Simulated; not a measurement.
All numbers below come from an electronic-structure code, DFT PBE, scalar-relativistic, plane waves, PAW. All cells share a 420 eV cutoff and Γ-centred k meshes spaced at most about 0.3 Å⁻¹ (about 0.25 or finer for metals, 2π included). No spin polarisation in the final relaxations.

All energies are static (0 K, no zero-point motion).

Two forms of SnTeSe were relaxed alike.

A.

```yaml
crystal:
  lattice:
    - [5.54599, 0.00000, 0.00000]
    - [-2.77300, 4.80297, 0.00000]
    - [0.00000, 0.00000, 6.01536]
  atoms:
    - { symbol: Sn, position: [0.66667, 0.33333, 0.25000] }
    - { symbol: Sn, position: [0.33333, 0.66667, 0.75000] }
    - { symbol: Te, position: [0.00000, 0.00000, 0.50000] }
    - { symbol: Te, position: [0.00000, 0.00000, 0.00000] }
    - { symbol: Se, position: [0.33333, 0.66667, 0.25000] }
    - { symbol: Se, position: [0.66667, 0.33333, 0.75000] }
```

B.

```yaml
crystal:
  lattice:
    - [5.66148, 0.00000, 0.00000]
    - [-2.83074, 4.90298, 0.00000]
    - [0.00000, 0.00000, 2.97249]
  atoms:
    - { symbol: Sn, position: [0.66667, 0.33333, 0.50000] }
    - { symbol: Te, position: [0.33333, 0.66667, 0.50000] }
    - { symbol: Se, position: [0.00000, 0.00000, 0.50000] }
```

Question: Which would you expect to be lower, and how large is the difference?

Answer: A is lower, by 36 meV/atom. A has space group P6_3/mmc (No. 194), 26.7 Å³/atom and no gap on its mesh; B has space group P-6m2 (No. 187), 27.5 Å³/atom and no gap. Counting Se or Te atoms around Sn (for each partner element, those within 1.25 times its shortest distance or 1.15 times the sum of covalent radii, where it is the nearest in units of that sum or under 1.3; the shortest distance is added where it exceeds 1.18 times the sum of covalent radii), A has Sn 11 and B has Sn 6 from 3.3 Å. A and B both hold Te–Te chains. Both come from invented guesses. A third cell relaxed alike, in P4/nmm, lies 267 meV/atom below the lower of the two.

Spin–orbit coupling, which can matter for Te, is left out. Cells relaxed within their symmetry can be saddle points.

Run times: 3 of the runs behind this (PBE cell relaxation; inputs of 3 to 6 atoms) took 5.7 to 8 min of wall time each, on one thread of Intel Xeon at 2.5 GHz (Skylake/Cascade Lake). Launch command: `dft run input.yaml --threads 1 --pin off --max-ram 2560MiB --backend cpu --events-out ev --progress --plain --runs-dir out`. The hosts were shared with other jobs. The program was a development build.
